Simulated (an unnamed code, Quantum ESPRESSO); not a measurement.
# Gate doping of blue phosphorene, 2 layers, AB stacking, part 3 of 8

Wanted: induced charge and band edges of blue phosphorene, 2 layers, AB stacking beside a charged plate.

Quantum ESPRESSO 7.5; plane-wave DFT, LDA, GBRV ultrasoft pseudopotentials; geometry by the unnamed code with PAW datasets.

So far. Step 3 (Ground state: neutral sheet, no gate): The run needed 15 iterations to bring the estimated error under 1e-07 Ry.

**6. Band structure: neutral sheet, no gate**

The density is frozen and the levels are solved along a path.

Contents of g0.bands.in:

```
&control
  prefix = 'g0.bands'
  outdir = './out'
  pseudo_dir = './pseudo'
  calculation = 'bands'
  tefield = .true.
  dipfield = .true.
/
&system
  ibrav = 0
  nat = 4
  ntyp = 1
  ecutwfc = 40
  ecutrho = 200
  occupations = 'smearing'
  smearing = 'fd'
  degauss = 0.004
  edir = 3
  emaxpos = 0.196783
  eopreg = 0.01
  eamp = 0.0
  nbnd = 16
/
&electrons
  conv_thr = 1e-07
  mixing_beta = 0.4
  electron_maxstep = 120
  mixing_mode = 'local-TF'
/
ATOMIC_SPECIES
  P   30.9738  p_lda_v1.5.uspp.F.UPF
CELL_PARAMETERS angstrom
  3.25734641198317 0.00000000000000 -0.00000000000000
  -1.62867320599159 2.82094474170352 0.00000000000000
  -0.00000000000000 0.00000000000000 27.78000000000000
ATOMIC_POSITIONS crystal
  P   0.666666666667 0.333333333333 0.395300604850
  P   0.333333333333 0.666666666667 0.440039868693
  P   -0.000000000000 -0.000000000000 0.559960130806
  P   0.666666666667 0.333333333333 0.604699395651
K_POINTS crystal_b
4
  0.0000000000 0.0000000000 0.0000000000 14
  0.5000000000 0.0000000000 0.0000000000 14
  0.3333333333 0.3333333333 0.0000000000 14
  0.0000000000 0.0000000000 0.0000000000 1
```

Launch:

```sh
cp -r out/g0.save out/g0.bands.save
cp out/g0.xml out/g0.bands.xml
OMP_NUM_THREADS=1 mpirun -n 4 pw.x -nk 4 -in g0.bands.in > g0.bands.out
```

Log:

```text
[banner, memory and clock lines left out]
Program PWSCF v.7.5 starts

          URL

     Presently no symmetry can be used with electric field

     Atomic positions and unit cell read from directory:
     ./out/g0.bands.save/

     G-vector sticks info

     bravais-lattice index     =            0
     lattice parameter (alat)  =       6.1555  a.u.
     unit-cell volume          =    1722.6116 (a.u.)^3
     number of atoms/cell      =            4
     number of atomic types    =            1
     number of electrons       =        20.00
     number of Kohn-Sham states=           16
     kinetic-energy cutoff     =      40.0000  Ry
     charge density cutoff     =     200.0000  Ry
     Exchange-correlation=  SLA  PZ   NOGX NOGC
                           (   1   1   0   0   0   0   0)

     celldm(1)=   6.155493  celldm(2)=   0.000000  celldm(3)=   0.000000
     celldm(4)=   0.000000  celldm(5)=   0.000000  celldm(6)=   0.000000

     crystal axes: (cart. coord. in units of alat)
               a(1) = (   1.000000   0.000000  -0.000000 )
               a(2) = (  -0.500000   0.866025   0.000000 )
               a(3) = (  -0.000000   0.000000   8.528414 )

     reciprocal axes: (cart. coord. in units 2 pi/alat)
               b(1) = (  1.000000  0.577350  0.000000 )
               b(2) = ( -0.000000  1.154701 -0.000000 )
               b(3) = (  0.000000  0.000000  0.117255 )

     PseudoPot. # 1 for P  read from file:
     ./pseudo/p_lda_v1.5.uspp.F.UPF
     Pseudo is Ultrasoft + core correction, Zval =  5.0
     Generated by new atomic code, or converted to UPF format
     Using radial grid of  903 points,  6 beta functions with:
                l(1) =   0
                l(2) =   0
                l(3) =   1
                l(4) =   1
                l(5) =   2
                l(6) =   2
     Q(r) pseudized with  8 coefficients,  rinner =    1.300   1.300   1.300
                                                       1.300   1.300

     atomic species   valence    mass     pseudopotential
     P                 5.00    30.97380     P ( 1.00)

     No symmetry found

   Cartesian axes

     site n.     atom                  positions (alat units)
         1        P      tau(   1) = (   0.5000000   0.2886751   3.3712874  )
         2        P      tau(   2) = (  -0.0000000   0.5773503   3.7528423  )
         3        P      tau(   3) = (   0.0000000   0.0000000   4.7755720  )
         4        P      tau(   4) = (   0.5000000   0.2886751   5.1571270  )

     number of k points=    43  Fermi-Dirac smearing, width (Ry)=  0.0040
                       cart. coord. in units 2pi/alat
        k(    1) = (   0.0000000   0.0000000   0.0000000), wk =   0.0465116
        k(    2) = (   0.0357143   0.0206197   0.0000000), wk =   0.0465116
        k(    3) = (   0.0714286   0.0412393   0.0000000), wk =   0.0465116
        k(    4) = (   0.1071429   0.0618590   0.0000000), wk =   0.0465116
        k(    5) = (   0.1428571   0.0824786   0.0000000), wk =   0.0465116
        k(    6) = (   0.1785714   0.1030983   0.0000000), wk =   0.0465116
        k(    7) = (   0.2142857   0.1237179   0.0000000), wk =   0.0465116
        k(    8) = (   0.2500000   0.1443376   0.0000000), wk =   0.0465116
        k(    9) = (   0.2857143   0.1649572   0.0000000), wk =   0.0465116
        k(   10) = (   0.3214286   0.1855769   0.0000000), wk =   0.0465116
        k(   11) = (   0.3571429   0.2061965   0.0000000), wk =   0.0465116
        k(   12) = (   0.3928571   0.2268162   0.0000000), wk =   0.0465116
        k(   13) = (   0.4285714   0.2474358   0.0000000), wk =   0.0465116
        k(   14) = (   0.4642857   0.2680555   0.0000000), wk =   0.0465116
        k(   15) = (   0.5000000   0.2886751   0.0000000), wk =   0.0465116
        k(   16) = (   0.4880952   0.3092948   0.0000000), wk =   0.0465116
        k(   17) = (   0.4761905   0.3299144   0.0000000), wk =   0.0465116
        k(   18) = (   0.4642857   0.3505341   0.0000000), wk =   0.0465116
        k(   19) = (   0.4523810   0.3711537   0.0000000), wk =   0.0465116
        k(   20) = (   0.4404762   0.3917734   0.0000000), wk =   0.0465116
        k(   21) = (   0.4285714   0.4123930   0.0000000), wk =   0.0465116
        k(   22) = (   0.4166667   0.4330127   0.0000000), wk =   0.0465116
        k(   23) = (   0.4047619   0.4536324   0.0000000), wk =   0.0465116
        k(   24) = (   0.3928571   0.4742520   0.0000000), wk =   0.0465116
        k(   25) = (   0.3809524   0.4948717   0.0000000), wk =   0.0465116
        k(   26) = (   0.3690476   0.5154913   0.0000000), wk =   0.0465116
        k(   27) = (   0.3571429   0.5361110   0.0000000), wk =   0.0465116
        k(   28) = (   0.3452381   0.5567306   0.0000000), wk =   0.0465116
        k(   29) = (   0.3333333   0.5773503   0.0000000), wk =   0.0465116
        k(   30) = (   0.3095238   0.5361110   0.0000000), wk =   0.0465116
        k(   31) = (   0.2857143   0.4948717   0.0000000), wk =   0.0465116
        k(   32) = (   0.2619048   0.4536324   0.0000000), wk =   0.0465116
        k(   33) = (   0.2380952   0.4123930   0.0000000), wk =   0.0465116
        k(   34) = (   0.2142857   0.3711537   0.0000000), wk =   0.0465116
        k(   35) = (   0.1904762   0.3299144   0.0000000), wk =   0.0465116
        k(   36) = (   0.1666667   0.2886751   0.0000000), wk =   0.0465116
        k(   37) = (   0.1428571   0.2474358   0.0000000), wk =   0.0465116
        k(   38) = (   0.1190476   0.2061965   0.0000000), wk =   0.0465116
        k(   39) = (   0.0952381   0.1649572   0.0000000), wk =   0.0465116
        k(   40) = (   0.0714286   0.1237179   0.0000000), wk =   0.0465116
        k(   41) = (   0.0476190   0.0824786   0.0000000), wk =   0.0465116
        k(   42) = (   0.0238095   0.0412393   0.0000000), wk =   0.0465116
        k(   43) = (   0.0000000   0.0000000   0.0000000), wk =   0.0465116

     Dense  grid:    82119 G-vectors     FFT dimensions: (  27,  27, 240)

     Smooth grid:    59071 G-vectors     FFT dimensions: (  25,  25, 216)

     The potential is recalculated from file :
     ./out/g0.bands.save/charge-density

     negative rho (up, down):  3.182E-04 0.000E+00

     Adding external electric field

     Computed dipole along edir(3) :
        Dipole                0.0004 Ry au,          0.0009 Debye
        Dipole field          0.0000 Ry au,

        Potential amp.       -0.0003 Ry
        Total length         51.9716 bohr

     Starting wfcs are   16 randomized atomic wfcs

     Band Structure Calculation
     Davidson diagonalization with overlap

     ethr =  5.00E-10,  avg # of iterations = 64.3

     End of band structure calculation

[...]
-16.4047 -16.3330  -9.1870  -8.5650  -5.5638  -5.4620  -3.6463  -3.6089
    -3.4968  -2.1215   0.1145   0.1618   2.2370   2.3899   2.8733   3.1192

          k = 0.2143 0.1237 0.0000 (  7339 PWs)   bands (ev):

   -16.1787 -16.1078  -9.0919  -8.5449  -6.2350  -6.0644  -3.8950  -3.8548
    -3.3735  -2.1300  -0.1760  -0.1543   2.4300   2.5125   2.6220   2.9549

          k = 0.2500 0.1443 0.0000 (  7339 PWs)   bands (ev):

   -15.9142 -15.8444  -9.0721  -8.6570  -6.7856  -6.4900  -4.1285  -4.0864
    -3.2621  -2.2052  -0.4964  -0.3599   2.0227   2.5466   2.6007   2.7846

          k = 0.2857 0.1650 0.0000 (  7363 PWs)   bands (ev):

   -15.6132 -15.5448  -9.2272  -8.9736  -7.1085  -6.6584  -4.3399  -4.2962
    -3.1989  -2.3635  -0.7748  -0.4835   1.5359   2.2187   2.5943   2.8768

          k = 0.3214 0.1856 0.0000 (  7349 PWs)   bands (ev):

   -15.2788 -15.2123  -9.6036  -9.4556  -7.1520  -6.6043  -4.5242  -4.4795
    -3.2396  -2.5859  -0.9748  -0.5397   1.1033   1.8873   2.5938   2.9138

          k = 0.3571 0.2062 0.0000 (  7355 PWs)   bands (ev):

   -14.9165 -14.8530 -10.1157 -10.0095  -6.9952  -6.4230  -4.6784  -4.6329
    -3.4272  -2.8393  -1.0623  -0.5632   0.7463   1.6412   2.5667   2.9156

          k = 0.3929 0.2268 0.0000 (  7368 PWs)   bands (ev):

   -14.5366 -14.4780 -10.6606 -10.5682  -6.7333  -6.1868  -4.8002  -4.7541
    -3.7270  -3.1180  -1.0416  -0.5827   0.4729   1.4851   2.5306   2.9002

          k = 0.4286 0.2474 0.0000 (  7368 PWs)   bands (ev):

   -14.1619 -14.1121 -11.1682 -11.0808  -6.4267  -5.9550  -4.8882  -4.8416
    -4.0543  -3.4075  -0.9615  -0.6070   0.2836   1.4000   2.4974   2.8808

          k = 0.4643 0.2681 0.0000 (  7376 PWs)   bands (ev):

   -13.8459 -13.8138 -11.5626 -11.4778  -6.1317  -5.8047  -4.9413  -4.8945
    -4.3156  -3.6498  -0.8815  -0.6302   0.1747   1.3587   2.4747   2.8660

          k = 0.5000 0.2887 0.0000 (  7388 PWs)   bands (ev):

   -13.7025 -13.6963 -11.7225 -11.6392  -5.9712  -5.7857  -4.9590  -4.9122
    -4.4158  -3.7507  -0.8483  -0.6404   0.1398   1.3459   2.4668   2.8605

          k = 0.4881 0.3093 0.0000 (  7382 PWs)   bands (ev):

   -13.6954 -13.6892 -11.7209 -11.6379  -5.9817  -5.7925  -5.0000  -4.9632
    -4.4083  -3.7480  -0.7760  -0.5701   0.1360   1.3376   2.4356   2.8262

          k = 0.4762 0.3299 0.0000 (  7374 PWs)   bands (ev):

   -13.6740 -13.6678 -11.7164 -11.6343  -6.0201  -5.8215  -5.1045  -5.0911
    -4.3905  -3.7413  -0.5716  -0.3706   0.1247   1.3100   2.3502   2.7392

          k = 0.4643 0.3505 0.0000 (  7380 PWs)   bands (ev):

   -13.6384 -13.6321 -11.7097 -11.6291  -6.1066  -5.9021  -5.2335  -5.2258
    -4.3678  -3.7331  -0.2647  -0.0782   0.1133   1.2549   2.2307   2.6324

          k = 0.4524 0.3712 0.0000 (  7396 PWs)   bands (ev):

   -13.5886 -13.5823 -11.7022 -11.6239  -6.2634  -6.0722  -5.3214  -5.3133
    -4.3417  -3.7261   0.0346   0.1121   0.3406   1.1615   2.1024   2.5386

          k = 0.4405 0.3918 0.0000 (  7384 PWs)   bands (ev):

   -13.5247 -13.5182 -11.6958 -11.6206  -6.4879  -6.3240  -5.3458  -5.3383
    -4.3131  -3.7227  -0.0213   0.5283   0.7619   1.0229   1.9921   2.4838

          k = 0.4286 0.4124 0.0000 (  7362 PWs)   bands (ev):

   -13.4467 -13.4400 -11.6932 -11.6222  -6.7532  -6.6160  -5.3316  -5.3088
    -4.2829  -3.7261  -0.1068   0.8243   0.9735   1.1969   1.9348   2.4828

          k = 0.4167 0.4330 0.0000 (  7360 PWs)   bands (ev):

   -13.3546 -13.3477 -11.6978 -11.6323  -7.0310  -6.9161  -5.2850  -5.2507
    -4.2530  -3.7403  -0.2138   0.6169   1.3782   1.5349   2.0254   2.5433

          k = 0.4048 0.4536 0.0000 (  7358 PWs)   bands (ev):

   -13.2485 -13.2414 -11.7141 -11.6557  -7.3005  -7.2047  -5.2155  -5.1729
    -4.2260  -3.7701  -0.3328   0.3851   1.6568   1.7375   2.3568   2.6716

          k = 0.3929 0.4743 0.0000 (  7366 PWs)   bands (ev):

   -13.1286 -13.1212 -11.7470 -11.6975  -7.5466  -7.4682  -5.1281  -5.0795
    -4.2055  -3.8208  -0.4504   0.1517   1.7095   2.0158   2.7315   2.8636

          k = 0.3810 0.4949 0.0000 (  7378 PWs)   bands (ev):

   -12.9950 -12.9872 -11.8021 -11.7631  -7.7577  -7.6960  -5.0261  -4.9729
    -4.1958  -3.8976  -0.5529  -0.0698   1.7683   2.2196   2.9940   3.0830

          k = 0.3690 0.5155 0.0000 (  7364 PWs)   bands (ev):

   -12.8478 -12.8395 -11.8843 -11.8573  -7.9251  -7.8801  -4.9116  -4.8549
    -4.2014  -4.0041  -0.6283  -0.2681   1.8417   2.3796   3.0774   3.2804

          k = 0.3571 0.5361 0.0000 (  7368 PWs)   bands (ev):

   -12.6871 -12.6783 -11.9971 -11.9829  -8.0435  -8.0146  -4.7861  -4.7274
    -4.2268  -4.1416  -0.6689  -0.4333   1.9243   2.5180   3.0145   3.4269

          k = 0.3452 0.5567 0.0000 (  7356 PWs)   bands (ev):

   -12.5133 -12.5038 -12.1417 -12.1397  -8.1109  -8.0971  -4.6512  -4.5954
    -4.3084  -4.2723  -0.6712  -0.5575   2.0016   2.6431   2.8809   3.5127

          k = 0.3333 0.5774 0.0000 (  7362 PWs)   bands (ev):

   -12.3283 -12.3254 -12.3239 -12.3070  -8.1291  -8.1274  -4.5205  -4.4889
    -4.4876  -4.3126  -0.6364  -0.6346   2.0397   2.7515   2.7535   3.5392

          k = 0.3095 0.5361 0.0000 (  7376 PWs)   bands (ev):

   -12.7669 -12.7363 -11.9156 -11.9022  -8.0512  -8.0297  -4.9412  -4.6476
    -4.2016  -4.0804  -0.6475  -0.4622   1.8281   2.7631   2.8586   3.4925

          k = 0.2857 0.4949 0.0000 (  7352 PWs)   bands (ev):

   -13.2610 -13.2166 -11.4582 -11.4403  -7.8222  -7.7873  -5.4139  -4.9818
    -3.8865  -3.7368  -0.4852  -0.1800   1.4053   2.6662   3.0096   3.5281

          k = 0.2619 0.4536 0.0000 (  7354 PWs)   bands (ev):

   -13.7715 -13.7180 -10.9610 -10.9351  -7.4798  -7.4376  -5.8811  -5.3641
    -3.5845  -3.3760  -0.1879   0.1797   1.0002   2.2929   3.2652   3.5915

          k = 0.2381 0.4124 0.0000 (  7358 PWs)   bands (ev):

   -14.2726 -14.2130 -10.4365 -10.3954  -7.0530  -7.0092  -6.3079  -5.7465
    -3.3287  -3.0192   0.2044   0.5839   0.6923   1.9000   3.4144   3.5440

          k = 0.2143 0.3712 0.0000 (  7366 PWs)   bands (ev):

   -14.7479 -14.6843  -9.9104  -9.8378  -6.6800  -6.5639  -6.4979  -6.0867
    -3.1572  -2.6905   0.5107   0.6538   1.0082   1.5503   3.3848   3.4127

          k = 0.1905 0.3299 0.0000 (  7352 PWs)   bands (ev):

   -15.1873 -15.1208  -9.4388  -9.2975  -6.8778  -6.3441  -6.0215  -5.9770
    -3.0960  -2.4173   0.4804   1.1128   1.2728   1.3810   3.1961   3.3495

          k = 0.1667 0.2887 0.0000 (  7350 PWs)   bands (ev):

   -15.5840 -15.5154  -9.1230  -8.8461  -6.8430  -6.4237  -5.4582  -5.4169
    -3.1388  -2.2243   0.5630   1.0780   1.5001   1.6212   3.0856   3.3617

          k = 0.1429 0.2474 0.0000 (  7338 PWs)   bands (ev):

   -15.9336 -15.8635  -9.0333  -8.5837  -6.4940  -6.2336  -4.8828  -4.8480
    -3.2513  -2.1214   0.6950   0.9655   1.6765   1.6932   3.1543   3.4874

          k = 0.1190 0.2062 0.0000 (  7318 PWs)   bands (ev):

   -16.2330 -16.1619  -9.1023  -8.5279  -5.9017  -5.7569  -4.3204  -4.2944
    -3.3939  -2.0962   0.8250   0.9217   1.6030   1.6806   3.3216   3.5315

          k = 0.0952 0.1650 0.0000 (  7329 PWs)   bands (ev):

   -16.4803 -16.4084  -9.2281  -8.5867  -5.1781  -5.0944  -3.8001  -3.7882
    -3.5325  -2.1219   0.9345   0.9414   1.4831   1.5772   3.2675   3.2850

          k = 0.0714 0.1237 0.0000 (  7345 PWs)   bands (ev):

   -16.6739 -16.6014  -9.3540  -8.6777  -4.4038  -4.3491  -3.6660  -3.3550
    -3.3402  -2.1702   0.9952   1.0559   1.3648   1.4619   2.7852   2.8468

          k = 0.0476 0.0825 0.0000 (  7359 PWs)   bands (ev):

   -16.8129 -16.7399  -9.4545  -8.7596  -3.8113  -3.6088  -3.5898  -3.0167
    -3.0124  -2.2196   1.0871   1.1716   1.2708   1.3670   2.0728   2.1511

          k = 0.0238 0.0412 0.0000 (  7385 PWs)   bands (ev):

   -16.8965 -16.8233  -9.5181  -8.8139  -3.8393  -2.9994  -2.9969  -2.8092
    -2.8067  -2.2578   1.1746   1.2029   1.2708   1.3018   1.4303   1.5211

          k = 0.0000 0.0000 0.0000 (  7389 PWs)   bands (ev):

   -16.9244 -16.8512  -9.5398  -8.8327  -3.8575  -2.7405  -2.7405  -2.7365
    -2.7365  -2.2756   1.1232   1.2124   1.2124   1.2217   1.3099   1.3099

     XML data file, pseudopotentials, collected wavefunctions

```

Hardware: 4 MPI ranks of Intel Xeon Platinum 8488C (Sapphire Rapids), shared host.

Numbers from this step:

| Item | Value |
| --- | --- |
| valence top, on the run's zero | -2.096 eV |
| conduction bottom, on the run's zero | -1.062 eV |
| gap by band count | 1.034 eV |

Band numbers count within the set of bands kept for display. The electronic bands at the labelled points (eV, zero at the highest filled level of the SCF mesh; v1 is the highest filled band, c1 the lowest empty one):

```
  point     v4     v3     v2     v1    c1    c2    c3    c4
      Γ  -0.63  -0.63  -0.63  -0.16  3.23  3.32  3.32  3.33
halfway  -2.02  -1.98  -1.15  -0.09  1.61  1.75  4.13  4.66
      M  -2.85  -2.80  -2.30  -1.64  1.26  1.47  2.25  3.46
halfway  -3.17  -3.14  -2.14  -1.63  1.90  2.73  3.49  3.65
      K  -2.41  -2.38  -2.38  -2.20  1.47  1.48  4.15  4.86
halfway  -3.35  -3.31  -1.03  -0.11  2.67  3.19  3.61  3.73
      Γ  -0.63  -0.63  -0.63  -0.16  3.23  3.32  3.32  3.33
```

Along this path the valence top lies between K and Γ and the conduction bottom between Γ and M.

[end of part 3 of 8]

[Logs are printed without paths, hosts, clocks, repeated set-up lines and the standing remarks that a program may print on its own settings, such as how far it seeks lower states.]

[Hosts, paths, dates, database ids (printed as entryN), source tags and the programs' standing remarks are cut or masked in the printed files.]

[Maps of the electrostatic potential energy from the unnamed code leave out the sawtooth potential of an applied field or a dipole correction, so their vacuum need not be flat; planar profiles and work functions include it.]
